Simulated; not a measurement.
Structure relaxation of NaLi2Te4

Computed with DFT PBE, scalar-relativistic, plane waves, PAW. Cutoff 420 eV, Γ-centred k mesh, Gaussian smearing, no spin polarisation in the final step.

A relaxed cell is given with its space group left out.

```
Na Li Te
1.0
    -2.62343    2.62343    8.58821
     2.62343   -2.62343    8.58821
     2.62343    2.62343   -8.58821
Na Li Te
1 2 4
Direct
  0.00000 0.00000 0.00000
  0.40350 0.40350 0.00000
  0.59650 0.59650 0.00000
  0.50000 0.00000 0.50000
  0.00000 0.50000 0.50000
  0.24462 0.24462 0.00000
  0.75538 0.75538 0.00000
```

Energies over the elements count from the elements' standard structures at the same level, with no empirical corrections.

Task: What space group does it have?

Result: I4/mmm (No. 139). Conventional cell: a = 5.247 Å, c = 17.176 Å. Around Na lie 4 Te at 2.62 Å; Li is coordinated by 1 Te at 2.73 Å, 4 Te at 3.10 Å and 1 Li at 3.32 Å; around Te on Wyckoff site c (2 atoms of the primitive cell) lie 2 Na at 2.62 Å and 4 Li at 3.10 Å (next Te at 3.71 Å); Te on Wyckoff site e (2 atoms of the primitive cell) has 1 Li at 2.73 Å.

Task: What is its formation energy per atom?

Result: -0.11 eV/atom.

Task: Is it a metal?

Result: Yes, bands cross the Fermi level on the 10×10×10 mesh.

The final run used a 10×10×10 mesh on its 7-atom cell and 0.10 eV smearing. The k mesh leaves about 4 meV/atom of noise in metals. Spin–orbit coupling is left out. The cell came from a trial start, so NaLi2Te4 may not exist in this structure.

Cost: 3 runs of about 12 core-minutes in all, on Arm Neoverse V1 (shared hosts).